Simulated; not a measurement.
CrB-type GdSi

Computed with an electronic-structure code (plane waves, PAW, 420 eV cutoff): PBE, scalar-relativistic, collinear spin, Γ-centred 10×10×8 mesh, 0.05 eV Gaussian smearing. The datasets are the program's generated set soft_2.

```cif
data_structure
_symmetry_space_group_name_H-M 'Cmcm'
_symmetry_Int_Tables_number 63
_cell_length_a 4.2947
_cell_length_b 10.7275
_cell_length_c 3.8760
_cell_angle_alpha 90.000
_cell_angle_beta 90.000
_cell_angle_gamma 90.000
_cell_volume 178.57
loop_
_atom_site_label
_atom_site_type_symbol
_atom_site_symmetry_multiplicity
_atom_site_Wyckoff_symbol
_atom_site_fract_x
_atom_site_fract_y
_atom_site_fract_z
_atom_site_occupancy
Gd1 Gd 4 c 0.00000 0.14208 0.75000 1
Si1 Si 4 c 0.00000 0.42709 0.75000 1
```

The start was a prototype's sites filled with these elements. The Crystallography Open Database lists the compound in space group Pnma, so this is a trial structure.

Magnetic state: ferromagnetic, site spin moments Gd 7.07 μB.

The cell above was scaled in volume, and shape and atoms were relaxed at each volume within its symmetry. Energies are counted from the cell above.

| V (Å³/atom) | ΔE (meV/atom) | P from the stress (GPa) |
| --- | --- | --- |
| 21.429 | 9.64 | 3.60 |
| 21.875 | 2.31 | 1.71 |
| 22.322 | 0.00 | 0.00 |
| 22.768 | 2.21 | -1.54 |
| 23.215 | 8.48 | -2.92 |
| 23.884 | 24.60 | -4.73 |

Q: Do the energies and the pressures agree? Compare −ΔE/ΔV between neighbouring points (1 meV/Å³ = 0.1602 GPa) with the mean of their pressures.

A: 
| interval (Å³/atom) | −ΔE/ΔV (GPa) | mean P (GPa) |
| --- | --- | --- |
| 21.43 to 21.88 | 2.6 | 2.7 |
| 21.88 to 22.32 | 0.8 | 0.9 |
| 22.32 to 22.77 | -0.8 | -0.8 |
| 22.77 to 23.21 | -2.2 | -2.2 |
| 23.21 to 23.88 | -3.9 | -3.8 |
They differ by 0.03 GPa at most.

Q: What do the two routes give for V0, B0 and B0′?

A: A third-order Birch–Murnaghan fit of the energies: V0 = 22.32 Å³/atom, B0 = 81 GPa, B0′ = 4.3. A polynomial of P in ln V, with B = −dP/d ln V at P = 0: V0 = 22.32 Å³/atom, B0 = 81 GPa, B0′ = 4.2.

B0·V0 = 81.0 GPa × 22.32 Å³ = 11.28 eV/atom sets the scale: near the minimum ΔE ≈ ½ B0 V0 x², with x = V/V0 − 1, and a pressure of 0.8 GPa squeezes the volume by about 1 %. At the ends of the curve: x = −4.0 % predicts 9.0 meV/atom and the run gives 9.6; x = +7.0 % predicts 27.8 meV/atom and the run gives 24.6. The lopsidedness is anharmonic: atoms resist being pushed together more than being pulled apart.

Without a U the 4f levels of Gd lie too near the Fermi level, so their share of the states there, and what hangs on it, is overstated. Spin–orbit coupling, which matters for such heavy elements, is left out. The run wasn't fully tested for a lower electronic state. Site moments are of spin, integrated over atomic spheres. The moments were started parallel, and the real magnetic order may be another. The run is a metal.

Timing: 6 of the runs behind this (inputs of 4 atoms) needed 2 to 2.6 min of wall time each (median 2.3 min), on 2 threads of Arm Neoverse V1 or Arm Neoverse V2. Launch command: `dft run input.yaml --threads 2 --pin off --max-ram 2662MiB --backend cpu --events-out ev --progress --plain --runs-dir out`. The hosts were shared, and the program was a development build.
